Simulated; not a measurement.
An input:

```yaml
crystal:
  lattice:
    - [-2.1683214542, 1.783588456, 1.5892025925]
    - [1.783588456, -2.1683214542, 1.5892025925]
    - [3.9961565749, 3.9961565749, -2.2938417833]
  atoms:
    - { symbol: Mg, position: [0.9583558781, 0.0416441219, 1.0] }
    - { symbol: Mg, position: [0.7916441219, 0.2083558781, 0.5] }
hamiltonian:
  xc: lda
  pseudopotentials:
    kind: paw
    paw:
      Mg: "pseudopotentials/Mg.paw"
basis:
  ecutwfc: 420
  fft_grid_basis: typed
kpoints:
  mp_grid: { grid: [15, 15, 7], shift: [0, 0, 0] }
magnetization:
  spin_polarized: false
scf:
  occupations: { method: fermi_dirac, width: 0.1 }
  lower_state_search: "off"
output:
  stress: true
```

Output

```
Warning: the record states the generating functional pbe (its physics header spells it `PBE`), which answers neither for hamiltonian.xc's functional nor for the lda family's — results may be inconsistent (PPs are generated against a specific XC)
Engine: dft, aarch64-unknown-linux-gnu
Pseudopotentials: kind: paw
Pseudopotential: Mg, paw, valence charge 10, recommended cutoff 420 eV (normal) 
Functional definition: SPW92
  exchange = slater_x
  correlation = pw_c
Crystal: 2 atoms, lattice volume = 46.707 Å³
Basis set: ecut = 420 eV, 941 PW (Γ)
Bands: 14, of which v1, the nominal top of the filled ones, is band 10 counted from 1 (9 counted from 0)
Symmetry: 4 space group operations
Space group: C2/c (ITA 15), of the structure as read, at distance tolerance 3.6e-5 Å
k-points: 424 of 1575
Non-local potential: Mg, projectors of the file, l = 0: 3, l = 1: 2, l = 2: 1
PAW form: soft (Blöchl's): semilocal exchange-correlation on the pseudo side does not see the compensation charge
PAW frozen core: Mg, regenerated for the run's functional, and the local potential with it (the file was generated under x = pbe(κ = 0.804, μ = 0.2195149727645171), c = pbe(β = 0.06672455060314922))
PAW one-centre angular grid: Mg, 110 points (default); XC on 64 Gauss nodes
Initial density: superposition of atomic densities (neutral atoms: chi_scale 0, normalization atom), corrected by the library's trained network
Initial wavefunctions: pseudopotential atomic-orbital guess
Functional: x = slater, c = lda
SCF iter   1: F=—  HF=-3803.197518 eV  |F-HF|=—  |Δ(HF+E_count)|=         —  Δρ=6.02e-3  dr2=6.09e-3  ethr=1.77e-3  ⟨swp⟩=5.0  Hψ=30193  notcnv=0
SCF iter   2: F=—  HF=-3803.190302 eV  |F-HF|=—  |Δ(HF+E_count)|=   7.22e-3  Δρ=2.48e-3  dr2=1.50e-3  ethr=3.04e-5  ⟨swp⟩=2.0  Hψ=12956  notcnv=0
SCF iter   3: F=—  HF=-3803.189787 eV  |F-HF|=—  |Δ(HF+E_count)|=   5.15e-4  Δρ=4.13e-4  dr2=7.68e-5  ethr=7.52e-6  ⟨swp⟩=2.0  Hψ=9328  notcnv=0
SCF iter   4: F=—  HF=-3803.189798 eV  |F-HF|=—  |Δ(HF+E_count)|=   1.13e-5  Δρ=4.70e-5  dr2=3.89e-7  ethr=3.84e-7  ⟨swp⟩=1.0  Hψ=5944  notcnv=0
iter 5 did not close the SCF: its close was put off for the readings that it lacked (scf_convergence_deferred on its scf_iter line)
SCF iter   5: F=-3803.189798 eV  HF=-3803.189798 eV  |F-HF|=2.45e-8  |Δ(HF+E_count)|=   2.61e-7  Δρ=7.29e-6  dr2=8.81e-9  ethr=1.94e-9  ⟨swp⟩=2.0  Hψ=10222  notcnv=0
SCF iter   6: F=-3803.189798 eV  HF=-3803.189798 eV  |F-HF|=1.36e-10  |Δ(HF+E_count)|=   1.51e-8  Δρ=5.05e-7  dr2=4.12e-11  ethr=4.40e-11  ⟨swp⟩=2.0  Hψ=18706  notcnv=0
SCF 1 converged in 6 iterations: F = -3803.189798 eV  dr2 = 4.12e-11
SCF converged after 6 iterations
Free energy (F): -3803.189798 eV
Harris-Foulkes:  -3803.189798 eV  (|F-HF|=1.36e-10)
Internal energy: -3803.161764 eV  (E = F + TS)
E sigma→0 (E₀):  -3803.175781 eV
Entropy (-TS):   -0.028034 eV (-14.017 meV/atom)
Fermi energy:    5.310560 eV
--- Per-component energies (eV) ---
  E_band       = -719.304258
  E_kinetic    = 150.099552
  E_local      = -3254.201446  (includes V_loc(G=0)·N_el)
  E_nonlocal   = 193.260457
  E_hartree    = 1161.386405
  E_xc         = -56.154507
  E_vxc        = -72.997280  (∫ρ·V_xc dr)
  E_paw        = -542.938443  (= ΣΔE_a)
  E_vpaw       = -58.237945  (= ΣTr[D̂ρ^β])
  E_aug_tail   = -0.000001  (compensation charges beyond the density's cutoff)
  E_ewald      = -1454.914742
  E_core_change = 0.300959  (= ΣΔE_core)
  E_smearing   = -0.028034  (= −TS)
  E_closure    = 0.000000  (closes the sum)
  Σ components = -3803.189798   (vs F -3803.189798, Δ=0.00e0)
--- Stress (GPa, compression-positive) ---
       -2.599078       0.137666      -0.089173
        0.137666      -2.599078      -0.089173
       -0.089173      -0.089173      -2.618788
  P = ⅓ Tr σ = -2.6056 GPa (-26.056 kbar)
```

Time and hardware: the run behind this (2 atoms in its input) took 5.9 s on 2 threads (processor not recorded). The program was a development build.
